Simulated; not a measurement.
# Screening candidate structures of MnAs

Level of theory: DFT PBE, scalar-relativistic, plane waves, PAW. Each cell gets a short relaxation within its symmetry: 420 eV, a coarse mesh through Γ, smearing of 0.2 eV, at most 16 steps to 0.08 eV/Å and 0.8 GPa. Magnetic atoms start with parallel moments. Energies are free energies per atom, good to about 0.1 eV/atom between metallic cells, end volumes are rough, and groups of ends are read at 0.1 Å.

The candidates are structure types from databases with the species swapped and random cells on Wyckoff sites, with guessed sizes.

| # | made from | sites | V start (Å³/atom) |
| --- | --- | --- | --- |
| 1 | random sites (P-4m2) | Mn 2e; As 2g | 19.1 |
| 2 | random sites (Fm-3m) | Mn 4b; As 4a | 22.3 |
| 3 | PbS cell (Aem2) | Mn 4c; As 4c | 24.5 |
| 4 | random sites (P4mm) | Mn 1a; As 1a | 21.9 |
| 5 | RbAu cell (Pm-3m) | Mn 1b; As 1a | 20.2 |
| 6 | random sites (Immm) | Mn 2c; As 2a | 20.7 |
| 7 | random sites (I4/mmm) | Mn 2b; As 2a | 18.5 |
| 8 | ZrHg cell (P4/mmm) | Mn 1d; As 1a | 17.3 |
| 9 | random sites (R-3m) | Mn 3a; As 3b | 20.9 |
| 10 | DyPd cell (Pm-3m) | Mn 1a; As 1b | 19.2 |
| 11 | random sites (P6/mmm) | Mn 1b; As 1a | 17.8 |
| 12 | random sites (C2/m) | Mn 2b; As 2c | 19.3 |
| 13 | random sites (P3m1) | Mn 1b; As 1c | 18.1 |
| 14 | random sites (Ama2) | Mn 4b; As 4b | 18.2 |
| 15 | CeAu cell (Cmcm) | Mn 4c; As 4c | 19.3 |
| 16 | CoAs cell (Cmcm) | Mn 4a; As 4c | 14.9 |
| 17 | random sites (Cmmm) | Mn 2b; As 2c | 18.4 |
| 18 | random sites (I4/mmm) | Mn 2b, 2a; As 4e | 17.7 |
| 19 | random sites (P6/mmm) | Mn 1a; As 1b | 22.2 |
| 20 | random sites (Pmmm) | Mn 1g; As 1e | 19.9 |
| 21 | random sites (Pmmm) | Mn 1d; As 1g | 19.8 |
| 22 | InHg cell (R-3m) | Mn 3b; As 3a | 17.0 |
| 23 | random sites (P4mm) | Mn 1b; As 1a | 19.5 |
| 24 | ZnTe cell (Fm-3m) | Mn 4a; As 4b | 20.9 |
| 25 | random sites (Cmmm) | Mn 4j; As 2c, 2b | 18.7 |
| 26 | random sites (F-43m) | Mn 4a; As 4c | 22.5 |
| 27 | SbAs cell (R3m) | Mn 3a; As 3a | 18.1 |
| 28 | HfTi cell (P-6m2) | Mn 1f; As 1c | 21.6 |
| 29 | VSe cell (P6_3/mmc) | Mn 2a; As 2c | 14.9 |
| 30 | random sites (Imma) | Mn 4e; As 4e | 20.5 |
| 31 | CuS cell (F-43m) | Mn 4d; As 4a | 17.4 |
| 32 | random sites (C2/m) | Mn 2b; As 2d | 18.3 |
| 33 | CdTe cell (F-43m) | Mn 4a; As 4d | 20.7 |
| 34 | random sites (P6/mmm) | Mn 2e; As 2d | 21.9 |
| 35 | random sites (R-3m) | Mn 6c; As 6c | 19.1 |

Question: Rank the ends, and say which starts fall together.

Answer: The lowest end has space group P6_3/mmc (No. 194) and 16.0 Å³/atom; candidates 16 and 29 both fall into it. The lowest start before relaxing, candidate 29, is one of them.

| # | E start (eV/atom) | E end (eV/atom) | end group | V end (Å³/atom) | finished | same end as |
| --- | --- | --- | --- | --- | --- | --- |
| 16 | 0.04 | 0.00 | P6_3/mmc | 16.0 | yes | - |
| 29 | 0.03 | 0.00 | P6_3/mmc | 15.9 | yes | 16 |
| 3 | 0.77 | 0.13 | P4/nmm | 22.1 | yes | - |
| 27 | 0.34 | 0.14 | Fm-3m | 17.2 | yes | - |
| 22 | 0.37 | 0.14 | Fm-3m | 17.2 | yes | 27 |
| 6 | 0.34 | 0.14 | Fm-3m | 17.2 | yes | 27 |
| 24 | 0.29 | 0.15 | Fm-3m | 17.2 | yes | 27 |
| 9 | 0.48 | 0.15 | Fm-3m | 17.1 | yes | 27 |
| 2 | 0.39 | 0.15 | Fm-3m | 17.3 | yes | 27 |
| 7 | 0.22 | 0.15 | Fm-3m | 17.3 | yes | 27 |
| 28 | 0.83 | 0.16 | P-6m2 | 14.7 | yes | - |
| 15 | 0.50 | 0.19 | Cmcm | 14.8 | yes | - |
| 14 | 1.09 | 0.20 | Cmcm | 16.9 | stopped early | - |
| 13 | 1.02 | 0.21 | P-6m2 | 17.7 | yes | - |
| 12 | 0.72 | 0.31 | Cmmm | 15.7 | yes | - |
| 32 | 0.73 | 0.31 | Cmmm | 15.6 | yes | 12 |
| 5 | 0.56 | 0.32 | Pm-3m | 15.1 | yes | - |
| 10 | 0.49 | 0.32 | Pm-3m | 15.0 | yes | 5 |
| 23 | 0.48 | 0.33 | P4/mmm | 15.7 | yes | - |
| 8 | 0.44 | 0.33 | P4/mmm | 15.2 | yes | 23 |
| 33 | 0.44 | 0.41 | F-43m | 22.5 | yes | - |
| 26 | 0.41 | 0.41 | F-43m | 22.5 | yes | 33 |
| 31 | 0.66 | 0.41 | F-43m | 22.2 | yes | 33 |
| 30 | 2.71 | 0.45 | Imma | 15.2 | stopped early | - |
| 21 | 0.94 | 0.49 | Pmmm | 17.9 | stopped early | - |
| 35 | 0.81 | 0.62 | Fd-3m | 14.3 | yes | - |
| 1 | 1.96 | 0.73 | P-4m2 | 17.7 | stopped early | - |
| 4 | 1.35 | 0.74 | P4/mmm | 18.0 | yes | - |
| 17 | 0.85 | 0.74 | Cmmm | 18.3 | yes | 4 |
| 18 | 5.80 | 0.74 | P4/mmm | 18.1 | yes | 4 |
| 11 | 0.78 | 0.75 | P6/mmm | 17.4 | yes | - |
| 20 | 1.53 | 0.76 | P4/mmm | 18.5 | yes | 4 |
| 19 | 2.80 | 0.80 | P6/mmm | 17.2 | yes | - |
| 25 | 2.31 | 0.98 | P6/mmm | 21.7 | yes | - |
| 34 | 1.94 | 0.99 | P6/mmm | 21.6 | yes | - |

Energies count from the lowest end; groups are read at 0.1 Å. Cells stopped early, at the step cap or the time limit, are upper bounds. Ends are matched loosely, so a merged end can be a slightly distorted copy, and ends listed apart can be strained forms of one structure.

Weakly bound directions are ill-defined at this level, which has no dispersion term (P4/nmm), and this can change margins and order among such cells. Other magnetic orders may lie lower. The runs shown took about 92 CPU minutes on Intel(R) Xeon(R) Processor @ 2.50GHz (Skylake/Cascade Lake), a shared host. Some types were kept out of the candidates beforehand, so the set may lack a known form.
